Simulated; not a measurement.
An input:

```yaml
crystal:
  lattice:
    - [2.7482224728, 0.0, 0.0]
    - [-1.3741112364, 2.3800304767, 0.0]
    - [0.0, 0.0, 8.9630157502]
  atoms:
    - { symbol: Rh, position: [1.0, 1.0, 1.0] }
    - { symbol: Rh, position: [1.0, 1.0, 0.5] }
    - { symbol: Rh, position: [0.3333333333, 0.6666666667, 0.25] }
    - { symbol: Rh, position: [0.6666666667, 0.3333333333, 0.75] }
hamiltonian:
  xc: pbe
  pseudopotentials:
    kind: paw
    paw:
      Rh: "pseudopotentials/Rh.paw"
basis:
  ecutwfc: 420
  fft_grid_basis: typed
kpoints:
  mp_grid: { grid: [15, 15, 4], shift: [0, 0, 0] }
magnetization:
  spin_polarized: false
scf:
  occupations: { method: fermi_dirac, width: 0.1 }
  lower_state_search: "off"
output:
  stress: true
```

and its output:

```
Engine: dft, x86_64-unknown-linux-gnu
Pseudopotentials: kind: paw
Pseudopotential: Rh, paw, valence charge 17, recommended cutoff 420 eV (normal) 
Functional definition: PBE
  parameter kappa = 0.804
  parameter beta = 0.06672455060314922
  exchange = pbe_x(kappa = kappa, mu = beta*pi^2/3)
  correlation = pbe_c(beta = beta)
Crystal: 4 atoms, lattice volume = 58.626 Å³
Basis set: ecut = 420 eV, 1151 PW (Γ)
Bands: 41, of which v1, the nominal top of the filled ones, is band 34 counted from 1 (33 counted from 0)
Symmetry: 24 space group operations
Space group: P63/mmc (ITA 194), of the structure as read, at distance tolerance 3.9e-5 Å
k-points: 81 of 900
Non-local potential: Rh, projectors of the file, l = 0: 3, l = 1: 2, l = 2: 2, l = 3: 1
PAW form: soft (Blöchl's): semilocal exchange-correlation on the pseudo side does not see the compensation charge
PAW one-centre angular grid: Rh, 590 points (default); XC on 64 Gauss nodes
Initial density: superposition of atomic densities (neutral atoms: chi_scale 0, normalization atom), corrected by the library's trained network
Initial wavefunctions: pseudopotential atomic-orbital guess
Functional: x = pbe(κ = 0.804, μ = 0.2195149727645171), c = pbe(β = 0.06672455060314922)
SCF iter   1: F=—  HF=-25611.507781 eV  |F-HF|=—  |Δ(HF+E_count)|=         —  Δρ=5.28e-3  dr2=2.71e-3  ethr=1.77e-3  ⟨swp⟩=5.6  Hψ=10608  notcnv=0  defer=8
SCF iter   2: F=—  HF=-25611.511736 eV  |F-HF|=—  |Δ(HF+E_count)|=   3.95e-3  Δρ=2.90e-3  dr2=8.58e-4  ethr=3.99e-6  ⟨swp⟩=3.0  Hψ=8109  notcnv=0  defer=8
SCF iter   3: F=—  HF=-25611.512232 eV  |F-HF|=—  |Δ(HF+E_count)|=   4.95e-4  Δρ=3.09e-4  dr2=2.79e-5  ethr=1.26e-6  ⟨swp⟩=2.1  Hψ=4466  notcnv=0  defer=8
SCF iter   4: F=—  HF=-25611.512243 eV  |F-HF|=—  |Δ(HF+E_count)|=   1.14e-5  Δρ=1.15e-4  dr2=3.72e-6  ethr=4.11e-8  ⟨swp⟩=2.4  Hψ=4608  notcnv=0  defer=8
SCF iter   5: F=—  HF=-25611.512243 eV  |F-HF|=—  |Δ(HF+E_count)|=   3.17e-7  Δρ=1.57e-5  dr2=1.11e-7  ethr=5.47e-9  ⟨swp⟩=2.0  Hψ=4597  notcnv=0  defer=8
SCF iter   6: F=-25611.512243 eV  HF=-25611.512243 eV  |F-HF|=4.70e-9  |Δ(HF+E_count)|=   3.98e-9  Δρ=5.00e-6  dr2=1.16e-8  ethr=1.47e-10  ⟨swp⟩=4.0  Hψ=9823  notcnv=0
SCF 1 converged in 6 iterations: F = -25611.512243 eV  dr2 = 1.16e-8
SCF converged after 6 iterations
Free energy (F): -25611.512243 eV
Harris-Foulkes:  -25611.512243 eV  (|F-HF|=4.70e-9)
Internal energy: -25611.298371 eV  (E = F + TS)
E sigma→0 (E₀):  -25611.405307 eV
Entropy (-TS):   -0.213872 eV (-53.468 meV/atom)
Fermi energy:    20.631225 eV
--- Per-component energies (eV) ---
  E_band       = -445.247258
  E_kinetic    = 2286.159451
  E_local      = -6566.835440  (includes V_loc(G=0)·N_el)
  E_nonlocal   = 1418.789855
  E_hartree    = 2305.620503
  E_xc         = -884.795820
  E_vxc        = -1110.439565  (∫ρ·V_xc dr)
  E_paw        = -14347.464942  (= ΣΔE_a)
  E_vpaw       = -1084.171358  (= ΣTr[D̂ρ^β])
  E_aug_tail   = 0.003551  (compensation charges beyond the density's cutoff)
  E_ewald      = -9822.775530
  E_smearing   = -0.213872  (= −TS)
  E_closure    = -0.000000  (closes the sum)
  Σ components = -25611.512243   (vs F -25611.512243, Δ=0.00e0)
--- Stress (GPa, compression-positive) ---
       -8.922830      -0.000000       0.000000
       -0.000000      -8.922830       0.000000
        0.000000       0.000000      -9.045916
  P = ⅓ Tr σ = -8.9639 GPa (-89.639 kbar)
```

Command:

```sh
dft run input.yaml --threads 1 --pin off --max-ram 3584MiB --backend cpu --events-out ev --progress --plain --runs-dir out
```

On 1 thread of Intel(R) Xeon(R) Platinum 8259CL CPU @ 2.50GHz (Skylake/Cascade Lake) (shared host) this took about 9.6 s of wall time and 8.6 s of CPU time.
